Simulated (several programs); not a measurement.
What each method gives for BeI₂ (CdI2 type)

BeI₂ in the CdI2 structure, relaxed with r2SCAN+rVV10 in the unnamed code, was computed with several methods. It is trigonal, P-3m1 (No. 164); conventional cell a = 3.833 Å, c = 6.658 Å, 28.24 Å³ an atom. Be has 6 I at 2.68 Å; I has 3 Be at 2.68 Å. (Calculated; spin-unpolarised; the phase may be known or hypothetical.)

```yaml
crystal:
  lattice:
    - [3.83307, 0.00000, 0.00000]
    - [-1.91654, 3.31954, 0.00000]
    - [0.00000, 0.00000, 6.65761]
  atoms:
    - { symbol: Be, position: [0.00000, 0.00000, 0.00000] }
    - { symbol: I, position: [0.33333, 0.66667, 0.22758] }
    - { symbol: I, position: [0.66667, 0.33333, 0.77242] }
```

Gaps and times are for a single point on this cell; volume and bulk modulus come from each method's own relaxation or energy curve at fixed shape, which is too stiff where a cell has free coordinates or axes. Times are rough, from shared hosts (Arm Neoverse V2; Intel Xeon 6975P-C), and each method has its own mesh and cell size. A double dagger marks a value from a curve with shape and coordinates held. A star marks a curve whose lowest point is an end point. PM6 (MOPAC), PM7 (MOPAC), GFN1-xTB (tblite), GFN2-xTB (tblite) treat a cluster of cells at its zone centre, which samples few k points: where these miss a band edge, the gap comes out too large for that reason alone. Gaps from k meshes are read at a limited set of points (mesh, symmetry points, PBE's band edges), so each method's own least gap may be somewhat smaller. xTB and the PM methods were fitted mostly to molecules, and can miss a solid's gap by electronvolts. Minimal bases can be far off for gaps. Times of the plane-wave ladder aren't listed, since it ran on unlike processors and cards. Curves at held shape can't give the bulk modulus of a layered or molecular crystal, so none is listed. GLLB-SC's gap includes the derivative discontinuity. G0W0 is at finite bands, cutoff and mesh. d marks a direct gap, i an indirect one (no mark: not told apart), a dash a value that wasn't computed or didn't pass its checks.

| method | kind | gap (eV) | own volume (Å³/atom) | bulk modulus (GPa) | atoms computed | processor time |
| --- | --- | --- | --- | --- | --- | --- |
| PBE-D3(BJ) | semilocal | – | 27.32 | – | 3 | – |
| r2SCAN+rVV10 | semilocal | – | 28.24 | – | 3 | – |
| PBE-D4 | semilocal | – | 27.44 | – | 3 | – |
| light PBE (260 eV and a coarse mesh) | light plane-wave | 2.40 i | – | – | 3 | 1.2 s |
| GFN1-xTB (tblite) | tight binding | 4.17 | 29.92‡ | – | cluster | – |
| GFN2-xTB (tblite) | tight binding | 4.22 | 31.55*‡ | – | cluster | – |
| PM7 (MOPAC) | semi-empirical | 8.72 | 28.51‡ | – | cluster | – |
| PM6 (MOPAC) | semi-empirical | 6.82 | – | – | cluster | – |
| LDA | semilocal | 2.37 i | – | – | 3 | – |
| PBE/single zeta (GPAW) | small basis | 1.64 i | – | – | 3 | – |
| PBE/SZV (CP2K) | small basis | 1.57 i | – | – | 3 | – |
| PBE | semilocal | 2.41 i | – | – | 3 | – |
| PBE/DZVP (CP2K) | small basis | 2.39 i | – | – | 3 | – |
| r2SCAN | semilocal | 2.81 i | – | – | 3 | – |
| PBE+SOC | semilocal | 2.22 i | – | – | 3 | – |
| GLLB-SC (GPAW) | model potential | 3.93 | – | – | 3 | – |
| G0W0@LDA (140 eV screening cutoff) | many-body | 3.50 | – | – | 3 | – |
| G0W0@r2SCAN (140 eV screening cutoff) | many-body | 3.81 | – | – | 3 | – |
| HSE06 | hybrid | 3.22 i | – | – | 3 | – |
| PBE0 | hybrid | 3.90 i | – | – | 3 | – |
| Hartree-Fock | exact exchange | 8.92 i | – | – | 3 | – |
| DDH-PBE0 | hybrid | 3.44 i | – | – | 3 | – |
| G0W0@HSE06 (140 eV screening cutoff) | many-body | 3.92 | – | – | 3 | – |
| r2SCAN0 | hybrid | 4.16 i | – | – | 3 | – |
| HSE06+SOC | hybrid | 3.02 i | – | – | 3 | – |
| G0W0@PBE (220 eV screening cutoff) | many-body | 3.66 | – | – | 3 | – |

Against HSE06 (3.22 eV) and with closed or daggered gaps left aside, the nearest gap at the points sampled is that of HSE06+SOC (-0.20 eV) and the farthest that of Hartree-Fock (+5.70 eV). HSE06 is only a yardstick of convenience, and nearness to it can be luck.

Only the rows marked +SOC include spin-orbit coupling.
